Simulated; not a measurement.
Level of theory: DFT PBE, scalar-relativistic, plane waves, PAW. Settings: cutoff 420 eV, Γ-centred meshes spaced at most about 0.3 Å⁻¹ (2π included), Gaussian smearing. No spin polarisation.

All energies are static (0 K, no zero-point motion).

Question: Order these relaxed structures of SnGe₂Te₃ by energy, lowest first, with the energy over the lowest of them.
A.

```cif
data_structure
_symmetry_space_group_name_H-M 'P3m1'
_symmetry_Int_Tables_number 156
_cell_length_a 4.3189
_cell_length_b 4.3189
_cell_length_c 11.0487
_cell_angle_alpha 90.000
_cell_angle_beta 90.000
_cell_angle_gamma 120.000
_cell_volume 178.48
loop_
_atom_site_label
_atom_site_type_symbol
_atom_site_symmetry_multiplicity
_atom_site_Wyckoff_symbol
_atom_site_fract_x
_atom_site_fract_y
_atom_site_fract_z
_atom_site_occupancy
Sn1 Sn 1 b 0.33333 0.66667 0.33635 1
Ge1 Ge 1 a 0.00000 0.00000 0.99507 1
Ge2 Ge 1 c 0.66667 0.33333 0.67697 1
Te1 Te 1 a 0.00000 0.00000 0.49213 1
Te2 Te 1 c 0.66667 0.33333 0.12737 1
Te3 Te 1 b 0.33333 0.66667 0.80911 1
```

B.

```cif
data_structure
_symmetry_space_group_name_H-M 'I4/mmm'
_symmetry_Int_Tables_number 139
_cell_length_a 4.3577
_cell_length_b 4.3577
_cell_length_c 18.4438
_cell_angle_alpha 90.000
_cell_angle_beta 90.000
_cell_angle_gamma 90.000
_cell_volume 350.23
loop_
_atom_site_label
_atom_site_type_symbol
_atom_site_symmetry_multiplicity
_atom_site_Wyckoff_symbol
_atom_site_fract_x
_atom_site_fract_y
_atom_site_fract_z
_atom_site_occupancy
Sn1 Sn 2 a 0.00000 0.00000 0.00000 1
Ge1 Ge 4 e 0.50000 0.50000 0.16857 1
Te1 Te 4 e 0.50000 0.50000 0.32809 1
Te2 Te 2 b 0.50000 0.50000 0.00000 1
```

Answer: A (0 meV/atom), B (23 meV/atom). Forms: A P3m1; B I4/mmm. Counting Te atoms around Ge and Sn (those within 1.25 times the shortest such distance or 1.15 times the sum of covalent radii; a plus sign parts nearer from farther groups): A has Sn 3+3, Ge 3+3; B has Sn 6, Ge 6. Both come from invented guesses.

These runs have no spin–orbit coupling, which can matter for Te. Cells relaxed within their symmetry can be saddle points. Some candidate types were left out of the draw beforehand, so a known form may be missing.
